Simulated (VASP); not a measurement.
ZrBr3:

```
Zr Br
1.0
     3.36905   -5.49600    0.00000
     3.36905    5.49600    0.00000
    -2.00152    0.00000    7.00540
Zr Br
2 6
Direct
  0.14520 0.85480 0.00000
  0.85480 0.14520 0.00000
  0.90734 0.57364 0.22460
  0.42636 0.09266 0.77540
  0.09266 0.42636 0.77540
  0.57364 0.90734 0.22460
  0.74556 0.74556 0.75188
  0.25444 0.25444 0.24812
```

The cell was built by a generator and needn't be a form met in nature.

| Property | Result |
| --- | --- |
| Program | VASP 6.6.1 |
| Task | relaxation of cell and atoms |
| Functional | PBE |
| Potentials or basis | VASP PAW PBE potentials, release 64 (Zr_sv, Br) |
| Cutoff | 520 eV |
| k mesh | 6 × 6 × 4 |
| Occupations | gaussian, width 0.1 eV |
| Spin | no spin polarisation |

At the start: pressure -0.6 GPa; volume 32.43 Å³/atom.

Question: How do energy, volume and symmetry change on relaxing?

Answer: Over 34 steps the energy falls by 18.6 meV/atom and the volume is 34.83 Å³/atom (+7.4 %); space group C2/m (No. 12, to 0.05 Å).

The path:
| step | energy change (eV) | largest force (eV/Å) | pressure (GPa) | volume (Å³) |
| --- | --- | --- | --- | --- |
| 1 | 0.0000 | 0.4575 | -0.58 | 259.43 |
| 2 | -0.0451 | 0.2080 | 0.74 | 255.02 |
| 3 | -0.0452 | 0.2085 | 0.68 | 255.23 |
| 4 | -0.0736 | 0.1754 | 0.36 | 258.56 |
| 5 | -0.0954 | 0.2070 | -0.16 | 264.74 |
| 6 | -0.1148 | 0.2120 | -0.04 | 266.20 |
| 7 | -0.1151 | 0.2583 | -0.01 | 266.40 |
| 8 | -0.1290 | 0.1542 | 0.08 | 267.10 |
| 9 | -0.1369 | 0.0590 | 0.26 | 268.15 |
| 10 | -0.1377 | 0.1489 | -0.29 | 271.88 |
| 11 | -0.1390 | 0.0851 | -0.05 | 270.24 |
| 12 | -0.1413 | 0.0580 | -0.03 | 270.94 |
| 13 | -0.1425 | 0.1228 | 0.01 | 272.17 |
| 14 | -0.1438 | 0.0774 | 0.03 | 272.86 |
| 15 | -0.1443 | 0.0513 | 0.06 | 273.75 |
| 16 | -0.1456 | 0.0418 | 0.00 | 274.75 |
| 17 | -0.1463 | 0.0402 | -0.08 | 276.08 |
| 18 | -0.1468 | 0.0356 | 0.02 | 275.71 |
| 19 | -0.1468 | 0.0426 | 0.05 | 275.60 |
| 20 | -0.1472 | 0.0229 | 0.03 | 275.80 |
| 21 | -0.1474 | 0.0220 | 0.01 | 276.07 |
| 22 | -0.1477 | 0.0199 | 0.00 | 276.28 |
| 23 | -0.1483 | 0.0211 | -0.03 | 276.92 |
| 24 | -0.1483 | 0.0213 | -0.04 | 277.16 |
| 25 | -0.1482 | 0.0290 | 0.12 | 276.61 |
| 26 | -0.1484 | 0.0115 | 0.02 | 276.95 |
| 27 | -0.1486 | 0.0166 | 0.01 | 277.15 |
| 28 | -0.1486 | 0.0201 | 0.01 | 277.26 |
| 29 | -0.1487 | 0.0345 | 0.00 | 277.50 |
| 30 | -0.1487 | 0.0308 | 0.01 | 277.58 |
| 31 | -0.1488 | 0.0192 | 0.01 | 277.84 |
| 32 | -0.1488 | 0.0151 | 0.02 | 277.93 |
| 33 | -0.1489 | 0.0114 | 0.02 | 278.10 |
| 34 | -0.1491 | 0.0089 | 0.02 | 278.62 |

Final structure:
```
CELL_PARAMETERS angstrom
3.39955 -5.62038 -0.01404
3.39955 5.62038 -0.01404
-2.04838 0.00000 7.29946
ATOMIC_POSITIONS crystal
Zr 0.14067 0.85933 0.00000
Zr 0.85933 0.14067 0.00000
Br 0.92031 0.57127 0.20755
Br 0.42874 0.07969 0.79245
Br 0.07969 0.42874 0.79245
Br 0.57127 0.92031 0.20755
Br 0.76615 0.76615 0.74827
Br 0.23385 0.23385 0.25173
```

Caveat: this functional lacks dispersion, which binds the layers, so the pressure and a relaxed spacing across them are unreliable.

The PBE cell relaxation behind this (8 atoms in its input) needed 51 min on 4 MPI ranks of Intel Xeon Platinum 8488C (Sapphire Rapids). Launch command: `mpirun -np 4 vasp_std > vasp.out`. The host was shared with other jobs.
